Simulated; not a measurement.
Elements on the sites of an ideal bcc lattice, at a guessed lattice constant:

```yaml
crystal:
  lattice:
    - [6.50453, 0.00000, 0.00000]
    - [0.00000, 6.50453, 0.00000]
    - [0.00000, 0.00000, 6.50453]
  atoms:
    - { symbol: Ta, position: [0.50000, 0.00000, 0.00000] }
    - { symbol: Ta, position: [0.00000, 0.00000, 0.50000] }
    - { symbol: Ta, position: [0.25000, 0.25000, 0.25000] }
    - { symbol: Ta, position: [0.50000, 0.50000, 0.00000] }
    - { symbol: Ta, position: [0.75000, 0.25000, 0.25000] }
    - { symbol: Ta, position: [0.50000, 0.50000, 0.50000] }
    - { symbol: Ta, position: [0.75000, 0.75000, 0.25000] }
    - { symbol: Ta, position: [0.75000, 0.75000, 0.75000] }
    - { symbol: W, position: [0.00000, 0.00000, 0.00000] }
    - { symbol: W, position: [0.00000, 0.50000, 0.00000] }
    - { symbol: W, position: [0.50000, 0.00000, 0.50000] }
    - { symbol: W, position: [0.00000, 0.50000, 0.50000] }
    - { symbol: W, position: [0.25000, 0.75000, 0.25000] }
    - { symbol: W, position: [0.25000, 0.25000, 0.75000] }
    - { symbol: W, position: [0.75000, 0.25000, 0.75000] }
    - { symbol: W, position: [0.25000, 0.75000, 0.75000] }
```

Cell and atoms were relaxed without symmetry on coarser meshes and computed once more. Level of theory: DFT PBE, scalar-relativistic, plane waves, PAW.

Settings: cutoff 420 eV, Γ-centred mesh 5×5×5 on the computed 16-atom cell, Gaussian smearing of 0.10 eV; no spin polarisation.

The relaxation ran on 2×2×2 (shifted) and then 3×3×3 k points with a smearing of 0.1 eV, from sites shaken by 0.02 Å.

**Question.** What does the relaxation give?

**Answer.** A volume of 17.09 Å³/atom and no gap on the mesh. It lies 0.07 eV/atom below the elements' standard states (static lattices, no corrections for gases). The atoms leave their sites by 0.03 Å (root mean square) and 0.04 Å at most, and the cell stretches by up to 0.6 % at fixed volume.

```
Ta W
1.0
     6.51973    0.01828   -0.00590
     0.01815    6.47765   -0.00102
    -0.00591   -0.00104    6.47621
Ta W
8 8
Direct
  0.49743 0.99961 0.99657
  0.00492 0.99855 0.50362
  0.24675 0.24963 0.24997
  0.49661 0.49964 0.99633
  0.75327 0.24875 0.25002
  0.49734 0.49955 0.50255
  0.75422 0.74859 0.24998
  0.75450 0.74863 0.75007
  0.00377 0.99864 0.99758
  0.00291 0.49857 0.99736
  0.49891 0.99961 0.50195
  0.00365 0.49840 0.50332
  0.24830 0.74972 0.24986
  0.24690 0.24964 0.74974
  0.75313 0.24864 0.75010
  0.24775 0.74971 0.75019
```

The final mesh leaves forces up to 0.04 eV/Å and stresses up to 1.4 GPa: the relaxation ran on a coarser mesh, so the cell's shape, its bonds and its energy belong partly to that mesh.

Spin-orbit coupling is left out, which matters for the bands of heavy elements.

Cost: 2 runs of about 8.4 core-minutes in all (earlier runs that led there not counted), on Arm Neoverse V2 (shared hosts).